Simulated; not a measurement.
ZnO as a honeycomb monolayer, relaxed with r2SCAN. The sheet's in-plane cell has a = 3.241 Å, b = 3.241 Å (γ = 120.0°), and its outermost atoms lie 0.00 Å apart along the normal. Zn is surrounded by 3 O at 1.87 Å; O is surrounded by 3 Zn at 1.87 Å.

The axes x, y and z are those of this cell:
```yaml
crystal:
  lattice:
    - [3.24060, 0.00000, 0.00000]
    - [-1.62030, 2.80644, 0.00000]
    - [0.00000, 0.00000, 24.60000]
  atoms:
    - { symbol: Zn, position: [0.33333, 0.66667, 0.33333] }
    - { symbol: O, position: [0.66667, 0.33333, 0.33333] }
```
The sheet repeats along a and b alone.

Unstrained: With PBE the gap is 1.658 eV and direct, at Γ. The r2SCAN gap is direct at Γ: 2.055 eV. The HSE06 gap is direct at Γ: 3.309 eV. Meshes: PBE 12×12×1, r2SCAN 12×12×1, HSE06 6×6×1. Strains are changes of length per length. After each strain the atoms were relaxed again with r2SCAN in this cell and within any symmetry left, so distortions that break it or need a larger cell weren't tested; points keep the names that they have in the unstrained zone. (Calculated; spin-unpolarised; the phase may be known or hypothetical.)

(1) Estimate what uniaxial -3.0 % along x, other directions held does to the gap.

(2) Estimate what uniaxial -4.0 % along x, other directions held does to the gap.

(3) Apply uniaxial -1.0 % along x, other directions held. How far does the gap move, against the unstrained cell?

(4) Estimate what uniaxial -2.0 % along x, other directions held does to the gap.

(5) Estimate what uniaxial +4.0 % along x, other directions held does to the gap.

(6) Estimate what uniaxial +1.0 % along x, other directions held does to the gap.

(7) Apply uniaxial +3.0 % along x, other directions held. How far does the gap move, against the unstrained cell?

(8) Estimate what uniaxial +2.0 % along x, other directions held does to the gap.

Answers

(1) PBE: the gap goes from 1.658 to 1.545 eV (-0.113 eV). r2SCAN: the gap goes from 2.055 to 1.937 eV (-0.118 eV). HSE06: the gap goes from 3.309 to 3.201 eV (-0.108 eV). The r2SCAN energy rises by 12.3 meV an atom.

(2) PBE: the gap goes from 1.658 to 1.504 eV (-0.154 eV). r2SCAN: the gap goes from 2.055 to 1.895 eV (-0.160 eV). HSE06: the gap goes from 3.309 to 3.161 eV (-0.148 eV). The r2SCAN energy rises by 22.1 meV an atom.

(3) PBE: the gap goes from 1.658 to 1.622 eV (-0.036 eV). r2SCAN: the gap goes from 2.055 to 2.017 eV (-0.038 eV). HSE06: the gap goes from 3.309 to 3.275 eV (-0.034 eV). The r2SCAN energy rises by 1.3 meV an atom.

(4) PBE: the gap goes from 1.658 to 1.584 eV (-0.074 eV). r2SCAN: the gap goes from 2.055 to 1.978 eV (-0.077 eV). HSE06: the gap goes from 3.309 to 3.240 eV (-0.069 eV). The r2SCAN energy rises by 5.4 meV an atom.

(5) PBE: the gap goes from 1.658 to 1.538 eV (-0.120 eV). r2SCAN: the gap goes from 2.055 to 1.946 eV (-0.109 eV). HSE06: the gap goes from 3.309 to 3.169 eV (-0.140 eV). The r2SCAN energy rises by 20.7 meV an atom.

(6) PBE: the gap goes from 1.658 to 1.627 eV (-0.031 eV). r2SCAN: the gap goes from 2.055 to 2.026 eV (-0.029 eV). HSE06: the gap goes from 3.309 to 3.273 eV (-0.036 eV). The r2SCAN energy rises by 1.3 meV an atom.

(7) PBE: the gap goes from 1.658 to 1.567 eV (-0.091 eV). r2SCAN: the gap goes from 2.055 to 1.972 eV (-0.083 eV). HSE06: the gap goes from 3.309 to 3.203 eV (-0.106 eV). The r2SCAN energy rises by 11.7 meV an atom.

(8) PBE: the gap goes from 1.658 to 1.596 eV (-0.062 eV). r2SCAN: the gap goes from 2.055 to 1.998 eV (-0.057 eV). HSE06: the gap goes from 3.309 to 3.238 eV (-0.071 eV). The r2SCAN energy rises by 5.3 meV an atom.

The meshes of the hybrids are coarse, so their gaps aren't converged to the digits shown.

For some runs the program warns that the potential is rough where the density is thin, which bears on empty states near the vacuum.

Wall time of the runs with 2 atoms in the input: PBE single point (9 runs), 3.1 to 6.8 s each on 2 threads; r2SCAN single point (9 runs), 6.1 to 14 s each on 2 threads; HSE06 single point (9 runs), 25 to 93 s each on one NVIDIA H100 GPU, with 2 threads. They ran on 2 threads of AMD EPYC 7R13 (Zen 3), plus one NVIDIA H100 GPU for 9 of the runs. This isn't a like-for-like benchmark. The hosts were shared, and the program was a development build.
